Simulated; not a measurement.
**NbAs across functionals**

```yaml
crystal:
  lattice:
    - [0.00000, 2.63760, 2.63760]
    - [2.63760, 0.00000, 2.63760]
    - [2.63760, 2.63760, 0.00000]
  atoms:
    - { symbol: Nb, position: [0.00000, 0.00000, 0.00000] }
    - { symbol: As, position: [0.50000, 0.50000, 0.50000] }
```

Atom numbers follow the list: Nb1, As2.

The structure comes from a relaxation in the same program, started in the rocksalt type, and has space group Fm-3m. Whether it is a known phase or the ground state wasn't checked.

One fixed cell is solved with several functionals by full-potential LAPW, scalar-relativistically. A positive pressure means that the functional wants a larger cell.

Sampling and basis: a Γ-centred 11×11×11 k mesh, Fermi–Dirac smearing of 0.05 eV, basis error target 0.25 meV/atom, no spin polarisation.

```
setting  P (GPa)  lowest level at Γ above −25 eV, from the valence-band top or, without a gap, the Fermi level (eV)
    PBE    -0.02                                                                                             -13.51
    LDA    -8.06                                                                                             -13.52
 PBEsol    -5.18                                                                                             -13.51
 r²SCAN        ?                                                                                                  ?
```

Fill in "P (GPa)" for the row "r²SCAN".

-1.35.

Give the missing entry: row "r²SCAN", column "lowest level at Γ above −25 eV, from the valence-band top or, without a gap, the Fermi level (eV)".

-14.22.

Timing: 4 timed runs behind this (inputs of 2 atoms) took 24 to 74 s of wall time each, on one thread of Arm Neoverse N1 (where recorded). Launch command: `dft run input.yaml --threads 1 --pin off --max-ram 2048MiB --backend cpu --events-out ev --progress --plain --runs-dir out`. Some hosts were shared, and the program was a development build.
